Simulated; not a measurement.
Input and command of a calculation (plane waves; scalar-relativistic PAW potentials unless the input names others):

```yaml
crystal:
  lattice:
    - [0.0, 3.1228, 3.1228]
    - [3.1228, 0.0, 3.1228]
    - [3.1228, 3.1228, 0.0]
  atoms:
    - { symbol: Ba, position: [0.0, 0.0, 0.0] }
    - { symbol: F, position: [0.25, 0.25, 0.25] }
    - { symbol: F, position: [0.75, 0.75, 0.75] }
basis:
  ecutwfc: 420
kpoints:
  mp_grid: { grid: [6, 6, 6] }
hamiltonian:
  xc: pbe
scf:
  occupations: { method: gaussian, width: 0.02 }
  max_iter: 50
output:
  forces: true
  eigenvalues: true
  stress: true
total_charge: 0.5
```

```bash
dft run input.yaml --threads 1 --pin off --max-ram 1228MiB --backend cpu --events-out ev --progress --plain --runs-dir out
```

Abridged log:
```
Pseudopotentials: kind: paw
Pseudopotential: Ba, paw, valence charge 10, recommended cutoff 420 eV (normal)
Pseudopotential: F, paw, valence charge 7, recommended cutoff 420 eV (normal)
Functional definition: PBE
Crystal: 3 atoms, lattice volume = 60.906 Å³
Basis set: ecut = 420 eV, 1243 PW (Γ), exchange–correlation on 60×60×60 points (8 copies of the dense FFT grid, shifted against one another)
Bands: 16, of which v1, the nominal top of the filled ones, is band 12 counted from 1 (11 counted from 0)
Symmetry: 48 space group operations
Space group: Fm-3m (ITA 225), of the structure as read, at distance tolerance 3.9e-5 Å
k-points: 16 of 216
Initial density: superposition of atomic densities (neutral atoms scaled as one to the charged cell's electrons: chi_scale 0, normalization atom), corrected by the library's trained network
Initial wavefunctions: pseudopotential atomic-orbital guess
Functional: x = pbe(κ = 0.804, μ = 0.21951497), c = pbe(β = 0.06672455)
SCF iter   1: F=—  HF=-7573.857142 eV  |F-HF|=—  |Δ(HF+E_count)|=         —  Δρ=4.01e-2  dr2=5.59e-1  ethr=1.77e-3  ⟨swp⟩=8.0  Hψ=1820  notcnv=0
SCF iter   2: F=—  HF=-7573.684773 eV  |F-HF|=—  |Δ(HF+E_count)|=   1.72e-1  Δρ=9.43e-3  dr2=2.60e-2  ethr=1.77e-3  ⟨swp⟩=2.9  Hψ=674  notcnv=0
SCF iter   3: F=—  HF=-7573.697504 eV  |F-HF|=—  |Δ(HF+E_count)|=   1.27e-2  Δρ=5.95e-3  dr2=1.74e-2  ethr=1.11e-4  ⟨swp⟩=2.8  Hψ=445  notcnv=0
SCF iter   4: F=—  HF=-7573.694875 eV  |F-HF|=—  |Δ(HF+E_count)|=   2.63e-3  Δρ=2.37e-3  dr2=4.71e-3  ethr=7.40e-5  ⟨swp⟩=2.4  Hψ=442  notcnv=0
SCF iter   5: F=—  HF=-7573.693590 eV  |F-HF|=—  |Δ(HF+E_count)|=   1.28e-3  Δρ=1.25e-3  dr2=1.41e-3  ethr=2.01e-5  ⟨swp⟩=3.1  Hψ=410  notcnv=0
SCF iter   6: F=—  HF=-7573.693034 eV  |F-HF|=—  |Δ(HF+E_count)|=   5.56e-4  Δρ=1.10e-4  dr2=5.17e-6  ethr=6.00e-6  ⟨swp⟩=2.5  Hψ=504  notcnv=0
SCF iter   7: F=—  HF=-7573.693164 eV  |F-HF|=—  |Δ(HF+E_count)|=   1.30e-4  Δρ=1.35e-5  dr2=5.45e-8  ethr=4.26e-10  ⟨swp⟩=5.6  Hψ=1673  notcnv=0
SCF iter   8: F=-7573.693164 eV  HF=-7573.693164 eV  |F-HF|=2.07e-10  |Δ(HF+E_count)|=   1.41e-7  Δρ=1.65e-6  dr2=6.92e-10  ethr=2.32e-10  ⟨swp⟩=2.0  Hψ=920  notcnv=0
SCF 1 converged in 8 iterations: F = -7573.693164 eV  dr2 = 6.92e-10
SCF converged after 8 iterations
Free energy (F): -7573.693164 eV
Harris-Foulkes:  -7573.693164 eV  (|F-HF|=2.07e-10)
Internal energy: -7573.689991 eV  (E = F + TS)
E sigma→0 (E₀):  -7573.691577 eV
Entropy (-TS):   -0.003172 eV (-1.057 meV/atom)
Fermi energy:    2.205432 eV
--- Forces (eV/Å), atoms counted from 1 ---
  atom   1  Ba     0.00000000     0.00000000     0.00000000
  atom   2  F      0.00000000     0.00000000     0.00000000
  atom   3  F      0.00000000     0.00000000     0.00000000
--- Stress (GPa, compression-positive) ---
        7.186559       0.000000       0.000000
        0.000000       7.186559       0.000000
        0.000000       0.000000       7.186559
  P = ⅓ Tr σ = 7.1866 GPa (71.866 kbar)
```

What is wrong with this input?

The fault is a net charge on a solid that should be neutral, 0.5 electrons a cell too few, offset by a uniform background, so that energy and pressure hang on that convention (total_charge: not typed → 0.5, the first being the value of the sound run). Setting it back cures it. The run converged all the same, with a total energy on another zero, pressure 7.19 GPa (with the neutralising background of the charged cell), largest force 0.000 eV/Å, no gap on the mesh, so convergence alone doesn't show that an input is right. A reference run from the same start on usual settings converged with pressure 0.02 GPa, largest force 0.000 eV/Å, gap on the mesh 6.75 eV.

Of two timed runs behind this (inputs of 3 atoms), the shorter took 0.67 s of wall time and the longer 0.85 s, on one thread (processor not recorded). Of these: PBE single point, 0.67 s. The program was a development build.
